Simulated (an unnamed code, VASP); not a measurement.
**AlGaAs2: VASP beside the unnamed code**

Wanted: the spread between two codes on one cell, functional and k mesh. The cell is taken from a series of runs on this material, whose earlier steps may have relaxed, scaled, displaced or heated it; both programs get it as it stands.

Main program and level: unnamed code; plane waves, with VASP 6.6.1 beside it; PBEsol.

## (1) Set-up

The cell holds 24 atoms: 6 Ga, 12 As and 6 Al. Its edges and angles: a = 4.012 Å, b = 4.012 Å, c = 33.928 Å, α = 90.0°, β = 90.0°, γ = 90.0°. It derives from GaAs. The structure's axis is c.

## (2) the unnamed code: single point, PBEsol

The unnamed code runs on its PAW soft_1 files.

A single point takes one fixed geometry, so differences don't come from the geometry; what else differs is listed under the comparison.

input.yaml reads:

```yaml
crystal:
  lattice:
    - [4.0116911607, 0.0, 0.0]
    - [0.0, 4.0117021963, 0.0]
    - [0.0, 0.0, 33.9276930296]
  atoms:
    - { symbol: Ga, position: [0.0, 0.0, 0.0211515738] }
    - { symbol: As, position: [0.5, 0.0, 0.0626994558] }
    - { symbol: Ga, position: [0.5, 0.5, 0.1042317832] }
    - { symbol: As, position: [0.0, 0.5, 0.1457776209] }
    - { symbol: Ga, position: [0.0, 0.0, 0.1873287642] }
    - { symbol: As, position: [0.5, 0.0, 0.2288787693] }
    - { symbol: Ga, position: [0.5, 0.5, 0.2704285989] }
    - { symbol: As, position: [0.0, 0.5, 0.3119798488] }
    - { symbol: Ga, position: [0.0, 0.0, 0.3535255829] }
    - { symbol: As, position: [0.5, 0.0, 0.3950582825] }
    - { symbol: Ga, position: [0.5, 0.5, 0.4366063146] }
    - { symbol: As, position: [0.0, 0.5, 0.4783031048] }
    - { symbol: Al, position: [0.0, 0.0, 0.5199538592] }
    - { symbol: As, position: [0.5, 0.0, 0.561730503] }
    - { symbol: Al, position: [0.5, 0.5, 0.603517882] }
    - { symbol: As, position: [0.0, 0.5, 0.6453092282] }
    - { symbol: Al, position: [0.0, 0.0, 0.6870934764] }
    - { symbol: As, position: [0.5, 0.0, 0.7288794005] }
    - { symbol: Al, position: [0.5, 0.5, 0.7706651838] }
    - { symbol: As, position: [0.0, 0.5, 0.812449601] }
    - { symbol: Al, position: [0.0, 0.0, 0.8542407918] }
    - { symbol: As, position: [0.5, 0.0, 0.8960282068] }
    - { symbol: Al, position: [0.5, 0.5, 0.937804448] }
    - { symbol: As, position: [0.0, 0.5, 0.9794550753] }
kpoints:
  mp_grid: { grid: [6, 6, 2] }
  band_path:
    path:
      - [[0.0, 0.0, 0.0], [0.5, 0.0, 0.0], [0.5, 0.5, 0.0], [0.0, 0.5, 0.0], [0.0, 0.0, 0.0], [0.0, 0.0, 0.5], [0.5, 0.0, 0.5], [0.5, 0.5, 0.5], [0.0, 0.5, 0.5], [0.0, 0.0, 0.5]]
      - [[0.5, 0.0, 0.0], [0.5, 0.0, 0.5]]
      - [[0.0, 0.5, 0.0], [0.0, 0.5, 0.5]]
      - [[0.5, 0.5, 0.0], [0.5, 0.5, 0.5]]
    npoints: 10
hamiltonian:
  xc: pbesol
  pseudopotentials: { kind: paw, paw: { folder: "./paw" } }
scf:
  occupations: { method: fermi_dirac, width: 0.02 }
  n_extra_bands: 12
output:
  eigenvalues: true
  forces: true
  stress: true
  write_density: true
  write_potential: true
  elf: true
  volumetric_format: npy
```

Command:

```bash
$ dft run input.yaml --threads 3 --pin off --max-ram 92160MiB --backend cuda --events-out ev --progress --plain --runs-dir out --devices 1 --max-vram 13GiB
```

The log of the run:

```text
Warning: the atoms were moved onto the symmetric positions of the space group found under crystal.symmetry.tolerance 1.0e-5 (fractional; no operation is sought that the atoms, as they stand in a round, miss by more than twice it, and no atom is moved by as much as it), and the run uses the moved positions. Before a round's move an operation carried an atom to 2.54e-5 Å from where it should land, the largest such dist [...]
Warning: <dir> the record states the generating functional pbe (its physics header spells it `PBE`), which answers neither for hamiltonian.xc's functional nor for the pbesol family's — results may be inconsistent (PPs are generated against a specific XC)
Warning: <dir> the record states the generating functional pbe (its physics header spells it `PBE`), which answers neither for hamiltonian.xc's functional nor for the pbesol family's — results may be inconsistent (PPs are generated against a specific XC)
Warning: <dir> the record states the generating functional pbe (its physics header spells it `PBE`), which answers neither for hamiltonian.xc's functional nor for the pbesol family's — results may be inconsistent (PPs are generated against a specific XC)
scf.n_extra_bands = 12 over 138 filled bands (N_el = 276.0): the run solves 150 bands
GPUs: using 1 of 1 available (devices: 1).
Engine: dft, x86_64-unknown-linux-gnu
Pseudopotentials: kind: paw
[...]
SCF 1 converged in 10 iterations: F = -83371.839111 eV  dr2 = 2.25e-8
  greatest PAW one-centre occupation: 0.999 electrons in one spin orbital (limit 2), on the As atom at site 7 (counted from 0), in its partial waves of l = 2
device memory: the entry about to start is reckoned to put 9.0 GiB on a device that reports 51.0 GiB free (of which the cap on the GPU budget leaves the run 13.0 GiB)
NSCF: frozen V_eff on 124 k-points
SCF converged after 10 iterations
Free energy (F): -83371.839111 eV
Harris-Foulkes:  -83371.839111 eV  (|F-HF|=1.96e-8)
Internal energy: -83371.839111 eV  (E = F + TS)
E sigma→0 (E₀):  -83371.839111 eV
Fermi energy:    7.419010 eV
--- Per-component energies (eV) ---
  E_band       = -3634.555836
  E_kinetic    = 1982.970276
  E_local      = -66447.232160  (includes V_loc(G=0)·N_el)
  E_nonlocal   = -5195.185668
  E_hartree    = 35623.137168
  E_xc         = -1441.234143
  E_vxc        = -1397.463704  (∫ρ·V_xc dr)
  E_paw        = -38107.497792  (= ΣΔE_a)
  E_vpaw       = -3823.914337  (= ΣTr[D̂ρ^β])
  E_aug_tail   = -0.001602  (compensation charges beyond the density's cutoff)
  E_ewald      = -9803.685061
  E_core_change = 16.889871  (= ΣΔE_core)
  E_smearing   = -0.000000  (= −TS)
  E_closure    = -0.000000  (closes the sum)
  Σ components = -83371.839111   (vs F -83371.839111, Δ=0.00e0)
--- Forces (eV/Å), atoms counted from 1 ---
  atom   1  Ga     0.00000000     0.00000000    -0.00036560
  atom   2  As    -0.00000000     0.00000000    -0.00053212
  atom   3  Ga     0.00000000     0.00000000     0.00022106
  atom   4  As    -0.00000000     0.00000000    -0.00006855
  atom   5  Ga    -0.00000000     0.00000000     0.00004248
  atom   6  As     0.00000000     0.00000000     0.00000000
  atom   7  Ga    -0.00000000     0.00000000    -0.00004248
  atom   8  As    -0.00000000     0.00000000     0.00006855
  atom   9  Ga     0.00000000     0.00000000    -0.00022106
  atom  10  As    -0.00000000     0.00000000     0.00053212
  atom  11  Ga     0.00000000     0.00000000     0.00036560
  atom  12  As    -0.00000000     0.00000000     0.00060312
  atom  13  Al     0.00000000     0.00000000    -0.00101444
  atom  14  As    -0.00000000     0.00000000     0.00074260
  atom  15  Al     0.00000000     0.00000000    -0.00029934
  atom  16  As     0.00000000     0.00000000     0.00012063
  atom  17  Al    -0.00000000     0.00000000    -0.00006383
  atom  18  As    -0.00000000     0.00000000     0.00000000
  atom  19  Al     0.00000000     0.00000000     0.00006383
  atom  20  As     0.00000000     0.00000000    -0.00012063
  atom  21  Al    -0.00000000     0.00000000     0.00029934
  atom  22  As     0.00000000     0.00000000    -0.00074260
  atom  23  Al    -0.00000000     0.00000000     0.00101444
  atom  24  As     0.00000000     0.00000000    -0.00060312
  max |Σ_I F_I| component: 3.79e-28 eV/Å
--- Stress (GPa, compression-positive) ---
        0.009338       0.000000       0.000000
        0.000000       0.009338       0.000000
        0.000000       0.000000       0.006246
  P = ⅓ Tr σ = 0.0083 GPa (0.083 kbar)
--- Band table (eV; the first three rows and the last of 20) ---
  k-point 0: bands = ["-28.0896", "-28.0896", "-28.0895", "-28.0895", "-28.0891", "-28.0891", "-28.0864", "-28.0864", "-28.0862", "-28.0861", "-28.0861", "-28.0860", "-28.0851", "-28.0850", "-28.0850", "-28.0814", "-28.0814", "-28.0792", "-28.0792", "-28.0785", "-28.0784", "-28.0776", "-28.0757", "-28.0756", "-28.0746", "-27.9494", "-27.9494", "-27.9479", "-27.9479", "-27.9259", "-27.9259", "-27.9248", "-27.9248", "- [...]
  k-point 1: bands = ["-28.0896", "-28.0896", "-28.0895", "-28.0895", "-28.0891", "-28.0891", "-28.0864", "-28.0864", "-28.0862", "-28.0861", "-28.0861", "-28.0860", "-28.0851", "-28.0850", "-28.0850", "-28.0814", "-28.0814", "-28.0792", "-28.0792", "-28.0785", "-28.0784", "-28.0776", "-28.0757", "-28.0756", "-28.0746", "-27.9494", "-27.9494", "-27.9479", "-27.9479", "-27.9259", "-27.9259", "-27.9248", "-27.9248", "- [...]
  k-point 2: bands = ["-28.0896", "-28.0895", "-28.0894", "-28.0893", "-28.0891", "-28.0890", "-28.0865", "-28.0864", "-28.0862", "-28.0861", "-28.0859", "-28.0858", "-28.0852", "-28.0851", "-28.0848", "-28.0813", "-28.0813", "-28.0792", "-28.0792", "-28.0784", "-28.0783", "-28.0775", "-28.0758", "-28.0757", "-28.0747", "-27.9496", "-27.9494", "-27.9478", "-27.9475", "-27.9260", "-27.9260", "-27.9249", "-27.9248", "- [...]
  k-point 19: bands = ["-28.0900", "-28.0900", "-28.0897", "-28.0897", "-28.0874", "-28.0874", "-28.0871", "-28.0871", "-28.0864", "-28.0864", "-28.0851", "-28.0851", "-28.0839", "-28.0839", "-28.0831", "-28.0806", "-28.0806", "-28.0798", "-28.0798", "-28.0777", "-28.0776", "-28.0771", "-28.0762", "-28.0760", "-28.0753", "-27.9499", "-27.9499", "-27.9463", "-27.9463", "-27.9265", "-27.9265", "-27.9252", "-27.9252", " [...]
```

Run time: 40 s. Hardware: 1 × NVIDIA H100 80GB HBM3 (shared by up to 6 runs) with 3 threads of AMD EPYC 7R13 (Zen 3), shared host; peak memory 1.7 GiB.

[end of part 1 of 2]

[Lines on the potential files, build, host, timing and source positions are cut from VASP's logs without a mark.]

[Logs are printed without paths, hosts, clocks, repeated set-up lines and the standing remarks that a program may print on its own settings, such as how far it seeks lower states.]

[Hosts, paths, dates, database ids (printed as entryN), source tags and the programs' standing remarks are cut or masked in the printed files.]

[VASP runs that did not converge can be left out without a line of their own.]
